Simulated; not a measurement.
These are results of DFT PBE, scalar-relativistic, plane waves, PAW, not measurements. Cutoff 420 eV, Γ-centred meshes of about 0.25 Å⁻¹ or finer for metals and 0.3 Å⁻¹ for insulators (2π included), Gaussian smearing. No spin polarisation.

These are static total energies at zero pressure.

Compare these two cells of Ti₂Te₂Mo, each relaxed at this level.

A.

```cif
data_structure
_symmetry_space_group_name_H-M 'P-3m1'
_symmetry_Int_Tables_number 164
_cell_length_a 3.2602
_cell_length_b 3.2602
_cell_length_c 12.4671
_cell_angle_alpha 90.000
_cell_angle_beta 90.000
_cell_angle_gamma 120.000
_cell_volume 114.76
loop_
_atom_site_label
_atom_site_type_symbol
_atom_site_symmetry_multiplicity
_atom_site_Wyckoff_symbol
_atom_site_fract_x
_atom_site_fract_y
_atom_site_fract_z
_atom_site_occupancy
Ti1 Ti 2 d 0.33333 0.66667 0.15339 1
Te1 Te 2 d 0.66667 0.33333 0.32475 1
Mo1 Mo 1 a 0.00000 0.00000 0.00000 1
```

B.

```cif
data_structure
_symmetry_space_group_name_H-M 'P4mm'
_symmetry_Int_Tables_number 99
_cell_length_a 4.1288
_cell_length_b 4.1288
_cell_length_c 6.5944
_cell_angle_alpha 90.000
_cell_angle_beta 90.000
_cell_angle_gamma 90.000
_cell_volume 112.41
loop_
_atom_site_label
_atom_site_type_symbol
_atom_site_symmetry_multiplicity
_atom_site_Wyckoff_symbol
_atom_site_fract_x
_atom_site_fract_y
_atom_site_fract_z
_atom_site_occupancy
Ti1 Ti 2 c 0.50000 0.00000 0.87015 1
Te1 Te 1 b 0.50000 0.50000 0.57264 1
Te2 Te 1 a 0.00000 0.00000 0.17578 1
Mo1 Mo 1 b 0.50000 0.50000 0.12857 1
```

Question: Which is lower in energy, and by how much?

Answer: B is lower, by 66 meV/atom. A has space group P-3m1 (No. 164), 23.0 Å³/atom and no gap on its mesh; B has space group P4mm (No. 99), 22.5 Å³/atom and no gap. Counting Te atoms around Mo and Ti (those within 1.25 times the shortest such distance or 1.15 times the sum of covalent radii, 1.27 where that leaves under three; a plus sign parts nearer from farther groups; the shortest distance is added where it exceeds 1.18 times the sum of covalent radii), A has Ti 3, Mo 6+6 from 4.5 Å and B has Ti 4, Mo 5. Both come from trial cells of a structure search, whose lowest cell (I4/mmm, 22.4 Å³/atom) lies 275 meV/atom below the lower of the two.

These runs have no spin–orbit coupling, which can matter for Te. A magnetic state wasn't ruled out in cells without spin, among them P-3m1. Trial moments fell under 0.15 μB along the way in P-3m1 and P4mm; another start might hold them. Cells relaxed within their symmetry can be saddle points. Some candidate types were left out of the draw beforehand, so a known form may be missing.

Wall time of the runs with 5 atoms in the input, where recorded: PBE single point (2 runs), 8.2 to 16 s each; PBE cell relaxation (3 runs), 73 s to 2 min each. They ran on one thread of Intel Xeon 6975P-C (Granite Rapids). Launch command: `dft run input.yaml --threads 1 --pin off --max-ram 2560MiB --backend cpu --events-out ev --progress --plain --runs-dir out`. Each time covers all that its run computed. The hosts were shared, so the times are rough. The program was a development build.
